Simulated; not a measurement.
**MgNi$_{3}$C, a slab in vacuum**

```
Mg C Ni
1.0
     3.76982    0.00000    0.00000
    -0.00292   -3.79931    0.00000
     0.00000    0.00000   26.84229
Mg C Ni
3 3 9
Direct
  0.01296 0.03424 0.39318
  0.97966 0.11312 0.53551
  0.99874 0.16557 0.68078
  0.51689 0.51763 0.31666
  0.47047 0.59336 0.46178
  0.45458 0.65009 0.60999
  0.51269 0.53033 0.39327
  0.48598 0.63367 0.53904
  0.47005 0.71190 0.68334
  0.49533 0.00770 0.31675
  0.49727 0.09148 0.46139
  0.47944 0.15750 0.60794
  0.99236 0.50675 0.32006
  0.97136 0.58249 0.46226
  0.97259 0.65535 0.61231
```

Single point with PBE, dipole correction along c, collinear spin. Cutoff 420 eV, PAW datasets, 5×5×1 (shifted by 0.5, 0, 0 steps) k mesh, fermi-dirac filling (width 0.1 eV).

The state carries no moments; the state need not be the lowest.

(1) Which atom feels the largest force, and which way?

(2) Is it stable against the elements?

(3) Describe some of the short contacts.

(4) Is there a gap?

Origin: a slab in vacuum, so it need not be a known compound. Caveats: the k mesh is coarse if the cell is a metal; atoms or cell far from equilibrium; stress is the mean over slab and vacuum.

## Answers

(1) The largest is on Ni9: 1.84 eV/Å, components (0.36, 0.81, -1.62). It makes 23° with the line to a nearest neighbour, C6 at 1.98 Å, pointing towards it.

(2) 0.10 eV an atom against the elements' usual phases (free molecules for gases, crystals otherwise, with no correction for O₂ or N₂), so at this geometry it isn't bound against them. Relaxing would lower it.

(3) C–Ni at 1.80 Å: least valence density 1.03 e/Å³ and ELF 0.44 there. Mg–Ni at 2.48 Å: least valence density 0.20 e/Å³ and ELF 0.10 there. Both are smooth PAW fields, read partly inside the augmentation spheres.

(4) It is a metal, with about 11 states/eV a cell as the mean within 0.25 eV of the Fermi level, mostly Ni d (66 %) and C p (15 %).

The run behind this (15 atoms in its input) took 11 min of wall time on 2 threads (processor not recorded). The program was a development build.
